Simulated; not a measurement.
Input and command of a plane-wave DFT calculation:

```yaml
crystal:
  lattice:
    - [3.1062730824, 0.0, 0.0]
    - [0.0, 3.1062730824, 0.0]
    - [0.0, 0.0, 3.1062730824]
  atoms:
    - { symbol: V, position: [0.5, 0.5, 0.5], spin: 1.11 }
    - { symbol: Se, position: [0.0, 0.0, 0.0] }
basis:
  ecutwfc: 420
kpoints:
  mp_grid: { grid: [6, 6, 6] }
hamiltonian:
  xc: pbe
scf:
  occupations: { method: gaussian, width: 0.1 }
  lower_state_search: "off"
output:
  forces: true
  stress: true
  eigenvalues: true
  populations: true
magnetization:
  spin_polarized: true
relax:
  adjacent_minimum: "off"
  f_tol: 0.04
  max_steps: 70
  cell: { stress_tol: 0.4 }
```

```bash
dft run input.yaml --threads 1 --pin off --max-ram 2560MiB --backend cpu --events-out ev --progress --plain --runs-dir out
```

Processor: Arm Neoverse V1, 1 thread, on a host shared with other jobs.

Estimate time, memory and problem size.

About 6.4 s on 1 thread of Arm Neoverse V1, with other jobs on the host, peak memory 0.3 GiB. It solves 20 bands at 20 k points (the mesh reduced by the symmetry that the task leaves, which can be less than the crystal's) with about 619 plane waves (on the last cell), in 24 SCF iterations over 3 ionic steps.
